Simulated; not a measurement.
A trial cell of Al3GaSb4, before relaxation:

```cif
data_structure
_symmetry_space_group_name_H-M 'P 1'
_symmetry_Int_Tables_number 1
_cell_length_a 4.0348
_cell_length_b 4.0348
_cell_length_c 11.4122
_cell_angle_alpha 90.000
_cell_angle_beta 90.000
_cell_angle_gamma 90.000
_cell_volume 185.79
loop_
_atom_site_label
_atom_site_type_symbol
_atom_site_fract_x
_atom_site_fract_y
_atom_site_fract_z
_atom_site_occupancy
Al1 Al 0.00000 0.00000 0.75000 1
Al2 Al 0.50000 0.50000 0.50000 1
Al3 Al 0.00000 0.00000 0.25000 1
Ga1 Ga 0.50000 0.50000 0.00000 1
Sb1 Sb 0.50000 0.00000 0.62500 1
Sb2 Sb 0.00000 0.50000 0.37500 1
Sb3 Sb 0.50000 0.00000 0.12500 1
Sb4 Sb 0.00000 0.50000 0.87500 1
```

The calculation used an electronic-structure code, DFT PBE, scalar-relativistic, plane waves, PAW. Cutoff 420 eV, Gaussian smearing, Γ-centred meshes. Cell and atoms relax first on a coarse mesh and then on a converged one. In between, the cell is made exact in the group found at 0.06 Å. The steps can't lower the symmetry of their start. No spin polarisation.

A guess keeps its type if space group and coordination stay and the shape of the cell changes little (axis ratios within about 15 %, angles within 6°); the volume may change.

Q: Will the relaxed cell still be of the starting type?

A: It keeps its type. The symmetry stays P-4m2 (No. 115). The volume per atom grows by 29.7 %, from 23.2 to 30.1 Å³. The shortest distance goes from 2.47 Å (Al–Sb and Ga–Sb) to 2.69 Å (Al–Sb and Ga–Sb). The ratio c/a of the conventional cell changes by a factor of 1.00. Counting neighbours within 15 % of an atom's shortest distance, the start has Al 4, Ga 4, Sb 4 and the end Al 4, Ga 4, Sb 4.

The last run used a 6×6×4 mesh (in the run's order of axes) for its 8-atom cell and Gaussian smearing of 0.02 eV. These runs have no spin–orbit coupling, which can matter for Sb. Symmetry constrained the relaxation, so the result can be a saddle point.

Wall-clock times with 8 atoms in the input, where recorded: PBE single point, 15 s; PBE cell relaxation (2 runs), 2.1 to 3.5 min each. They ran on one thread of Intel Xeon at 2.5 GHz (Skylake/Cascade Lake). Launch command: `dft run input.yaml --threads 1 --pin off --max-ram 2560MiB --backend cpu --events-out ev --progress --plain --runs-dir out`. This isn't a like-for-like benchmark. The hosts were shared, and the program was a development build.
